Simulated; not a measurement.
**Ti3Cl: from a trial structure to a relaxed crystal**

Theory: DFT PBE, scalar-relativistic, plane waves, PAW. Cutoff 420 eV, Γ-centred k mesh, Gaussian smearing, no spin polarisation in the final step.

The start puts Ti3Cl on the anti-ReO3 structure type (Pm-3m, No. 221), with Cl in place of Re, Ti in place of O, at a guessed volume.

```yaml
crystal:
  lattice:
    - [4.44421, 0.00000, 0.00000]
    - [0.00000, 4.44421, 0.00000]
    - [0.00000, 0.00000, 4.44421]
  atoms:
    - { symbol: Ti, position: [0.50000, 0.00000, 0.00000] }
    - { symbol: Ti, position: [0.00000, 0.50000, 0.00000] }
    - { symbol: Ti, position: [0.00000, 0.00000, 0.50000] }
    - { symbol: Cl, position: [0.00000, 0.00000, 0.00000] }
```

Cell and atoms relax at zero pressure; the relaxation can't lower the symmetry of the start.

The zero of energy is the elements' standard structures at the same level (Cl₂ as a molecule); no fitted shifts are applied.

Problem. Which crystal results?

Solution. It keeps Pm-3m (No. 221). The result has the ReO3 structure. Conventional cell: a = 4.484 Å. Ti is coordinated by 2 Cl at 2.24 Å; around Cl lie 6 Ti at 2.24 Å.

Space group Pm-3m (No. 221). a = 4.484 Å, b = 4.484 Å, c = 4.484 Å, α = 90.00°, β = 90.00°, γ = 90.00°
```json
{"atom": "Ti", "site": "3d", "symmetry": "4/mm.m", "x": "0.5000", "y": "0.0000", "z": "0.0000"}
{"atom": "Cl", "site": "1a", "symmetry": "m-3m", "x": "0.0000", "y": "0.0000", "z": "0.0000"}
```

Problem. What are its volume, energy, density and gap?

Solution. The volume per atom is 22.54 Å³, the density is 3.30 g/cm³ and the energy over the elements is 0.71 eV/atom. The gap on the 10×10×10 mesh is 0 eV (a metal).

The final run used a 10×10×10 mesh on its 4-atom cell and 0.10 eV smearing. For metals, differences of a few meV/atom aren't resolved. Symmetry constrained the relaxation, so the result can be a saddle point. The steps took of the order of 50 core-seconds in all.

Cost: 2 runs of about 0.77 core-minutes in all, on Intel Xeon Platinum 8259CL (Skylake/Cascade Lake) (shared hosts).